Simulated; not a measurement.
Two free-standing sheets computed with a plane-wave code: TiO2 (2H monolayer, relaxed with r2SCAN, a = 2.863 Å); WSi2N4 (MoSi2N4-type monolayer, relaxed with r2SCAN, a = 2.896 Å). Levels count from the vacuum; they are Kohn-Sham or hybrid levels of free sheets, without interface dipoles, strain from stacking or quasiparticle shifts. Computed values alone, no measurements; non-magnetic cells, some hypothetical.

| level | TiO2 valence top (eV) | TiO2 conduction bottom (eV) | WSi2N4 valence top (eV) | WSi2N4 conduction bottom (eV) |
| --- | --- | --- | --- | --- |
| PBE | -8.50 | -7.29 | -5.04 | -2.92 |
| r2SCAN | -8.94 | -7.40 | -5.17 | -2.95 |
| HSE06 | -9.76 | -7.10 | -5.53 | -2.83 |
| PBE0 | -10.17 | -6.74 | -5.88 | -2.50 |

Task: Work out the band offsets of the pair with HSE06.

Result: Valence offset: -5.53 − (-9.76) = 4.23 eV, with WSi2N4 on top. Conduction offset: |-7.10 − (-2.83)| = 4.27 eV, with TiO2 lower.

Task: Which type of alignment is that, and where do carriers collect?

Result: Type III: the conduction bottom of TiO2 lies 1.57 eV below the valence top of WSi2N4, so charge would flow and shift the levels. All levels in the table give this type.

Task: What is the lattice mismatch?

Result: (2.896 − 2.863)/2.863 = +1.2 %, small enough for a commensurate stack with little strain.

Task: Do the edges of TiO2 straddle the water redox levels at pH 0, −4.44 and −5.67 eV?

Result: The conduction bottom, -7.10 eV, lies 2.66 eV below H⁺/H₂, and the valence top, -9.76 eV, 4.09 eV below O₂/H₂O: no.

Where an edge lies off the special points, it is a point of the mesh or the k point where a search put PBE's edge or least direct gap, reused for the other functionals, whose own edges may lie a little apart; PBE's own value is read along its path and can be a few hundredths of an eV high.

The meshes of the hybrids are coarse, so their gaps aren't converged to the digits shown.

Time and hardware: 12 timed runs behind this (inputs of 3 to 7 atoms) took 4.4 to 58 s of wall time each (median 25 s), on 2 to 4 threads of AMD EPYC 7R13 (Zen 3) or Arm Neoverse V2, plus one NVIDIA H100 GPU for 4 of the runs. For example: PBE band structure (2 runs), 4.4 to 7.3 s each on 2 to 4 threads; HSE06 single point (2 runs), 47 to 58 s each on 2 to 4 threads, plus one NVIDIA H100 GPU for one of the runs. Each time covers all that its run computed. The hosts were shared with other jobs. The program was a development build.
